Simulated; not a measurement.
## A N vacancy in wurtzite BN, 95 atoms, charge +2

All numbers come from an electronic-structure code (PAW, plane waves, no spin–orbit coupling) at the single k point (¼, ¼, ¼) without its symmetry partners. The atoms were relaxed with PBEsol in a fixed cell; other functionals are single points on those atoms unless said otherwise. The valence top and gap of the host come from its small cell on a dense mesh, with the band extrema sought between the mesh points, lined up by the mean potential, PBEsol gap 4.96 eV, HSE06 gap 6.52 eV. The charge correction uses an assumed dielectric constant of 7.

Relaxed structure:

```cif
data_structure
_symmetry_space_group_name_H-M 'P 1'
_symmetry_Int_Tables_number 1
_cell_length_a 7.6230
_cell_length_b 8.8023
_cell_length_c 8.4066
_cell_angle_alpha 90.000
_cell_angle_beta 90.000
_cell_angle_gamma 90.000
_cell_volume 564.08
loop_
_atom_site_label
_atom_site_type_symbol
_atom_site_fract_x
_atom_site_fract_y
_atom_site_fract_z
_atom_site_occupancy
B1 B 0.00012 0.16652 0.00101 1
B2 B 0.00014 0.16718 0.50169 1
B3 B 0.33336 0.16607 0.00068 1
B4 B 0.33305 0.16344 0.50209 1
B5 B 0.16637 0.41632 0.00042 1
B6 B 0.16624 0.41625 0.50232 1
B7 B 0.00012 0.66734 0.00023 1
B8 B 0.99986 0.66879 0.50221 1
B9 B 0.66685 0.16607 0.00068 1
B10 B 0.66712 0.16352 0.50205 1
B11 B 0.50013 0.41539 0.99529 1
B12 B 0.50017 0.39189 0.50892 1
B13 B 0.33232 0.66735 0.99517 1
B14 B 0.30987 0.67882 0.50859 1
B15 B 0.16634 0.91710 0.00055 1
B16 B 0.16445 0.91872 0.50199 1
B17 B 0.83384 0.41631 0.00043 1
B18 B 0.83396 0.41612 0.50225 1
B19 B 0.66792 0.66739 0.99523 1
B20 B 0.69016 0.67864 0.50863 1
B21 B 0.50010 0.91706 0.00032 1
B22 B 0.50006 0.91664 0.50220 1
B23 B 0.83388 0.91712 0.00057 1
B24 B 0.83567 0.91884 0.50205 1
B25 B 0.16667 0.08352 0.25018 1
B26 B 0.16611 0.08357 0.75166 1
B27 B 0.00009 0.33279 0.25062 1
B28 B 0.00005 0.33245 0.75146 1
B29 B 0.50004 0.08370 0.25032 1
B30 B 0.50003 0.08377 0.75164 1
B31 B 0.33258 0.33325 0.24931 1
B32 B 0.33105 0.33216 0.75129 1
B33 B 0.16626 0.58259 0.24904 1
B34 B 0.16512 0.58181 0.75123 1
B35 B 0.99999 0.83364 0.24990 1
B36 B 0.00000 0.83375 0.75173 1
B37 B 0.83339 0.08355 0.25020 1
B38 B 0.83392 0.08358 0.75167 1
B39 B 0.66754 0.33319 0.24934 1
B40 B 0.66904 0.33214 0.75129 1
B41 B 0.50008 0.58335 0.21872 1
B42 B 0.50005 0.58321 0.74563 1
B43 B 0.33373 0.83415 0.24925 1
B44 B 0.33354 0.83571 0.75126 1
B45 B 0.83385 0.58252 0.24899 1
B46 B 0.83491 0.58178 0.75128 1
B47 B 0.66636 0.83414 0.24921 1
B48 B 0.66655 0.83572 0.75128 1
N1 N 0.00011 0.16658 0.18825 1
N2 N 0.00009 0.16673 0.68820 1
N3 N 0.33365 0.16715 0.18805 1
N4 N 0.33313 0.16635 0.68801 1
N5 N 0.16683 0.41673 0.18813 1
N6 N 0.16657 0.41644 0.68801 1
N7 N 0.00012 0.66650 0.18780 1
N8 N 0.00003 0.66647 0.68768 1
N9 N 0.66654 0.16714 0.18805 1
N10 N 0.66705 0.16634 0.68803 1
N11 N 0.50013 0.41742 0.18783 1
N12 N 0.50014 0.41524 0.68533 1
N13 N 0.33402 0.66633 0.18783 1
N14 N 0.33226 0.66728 0.68517 1
N15 N 0.16710 0.91634 0.18795 1
N16 N 0.16650 0.91698 0.68792 1
N17 N 0.83341 0.41667 0.18812 1
N18 N 0.83366 0.41642 0.68801 1
N19 N 0.66619 0.66640 0.18765 1
N20 N 0.66796 0.66722 0.68526 1
N21 N 0.50009 0.91670 0.18799 1
N22 N 0.50007 0.91696 0.68799 1
N23 N 0.83307 0.91638 0.18795 1
N24 N 0.83363 0.91699 0.68795 1
N25 N 0.16684 0.08353 0.43789 1
N26 N 0.16667 0.08334 0.93816 1
N27 N 0.00015 0.33399 0.43823 1
N28 N 0.00006 0.33338 0.93807 1
N29 N 0.50001 0.08241 0.43825 1
N30 N 0.50003 0.08322 0.93803 1
N31 N 0.33431 0.33535 0.43719 1
N32 N 0.33321 0.33319 0.93733 1
N33 N 0.16859 0.58334 0.43719 1
N34 N 0.16655 0.58328 0.93724 1
N35 N 0.99994 0.83371 0.43815 1
N36 N 0.00003 0.83339 0.93795 1
N37 N 0.83322 0.08368 0.43789 1
N38 N 0.83340 0.08335 0.93818 1
N39 N 0.66586 0.33509 0.43721 1
N40 N 0.66688 0.33319 0.93734 1
N41 N 0.50006 0.58331 0.93300 1
N42 N 0.33483 0.83168 0.43722 1
N43 N 0.33335 0.83347 0.93725 1
N44 N 0.83129 0.58295 0.43710 1
N45 N 0.83352 0.58327 0.93725 1
N46 N 0.66521 0.83167 0.43720 1
N47 N 0.66673 0.83350 0.93724 1
```

Chemical potentials μ are those of reference phases of the elements at zero temperature by the same functional (the usual solids, diamond for C, grey Sn, and the molecules H2, N2, O2, F2, Cl2, Br2 and S8).

| functional | E(defect) − E(host) − Σ nμ + q·E_VBM (eV) | monopole (eV) | alignment (eV) | formation energy at E_F = VBM (eV) | moment (μB) | wall time, shared host |
| --- | --- | --- | --- | --- | --- | --- |
| PBEsol | 4.25 | 1.41 | -0.58 | 5.08 | 1.0 | 67 s (relaxation) |
| HSE06 | 2.61 | 1.41 | -0.55 | 3.47 | 1.0 | 3.5 min |

HSE06 one-electron levels near the gap (the ten most localised at most), from the host's valence top, not corrected for the charge's images:

| level (eV) | spin | filling | atoms sharing it | element of the atom with most weight |
| --- | --- | --- | --- | --- |
| 0.74 | up | 1.00 | 12.3 | B |
| 2.59 | down | 0.00 | 10.6 | B |
| 5.17 | up | 0.00 | 8.8 | B |
| 5.30 | up | 0.00 | 9.2 | B |
| 5.46 | up | 0.00 | 8.8 | B |
| 5.84 | down | 0.00 | 7.0 | B |
| 5.97 | down | 0.00 | 9.8 | B |
| 6.17 | down | 0.00 | 10.0 | B |

All elements are taken at their own reference at once; growth conditions shift these energies, within the limits that competing phases set.

One k point and a cell of this size can leave errors of several tenths of an eV in such numbers.
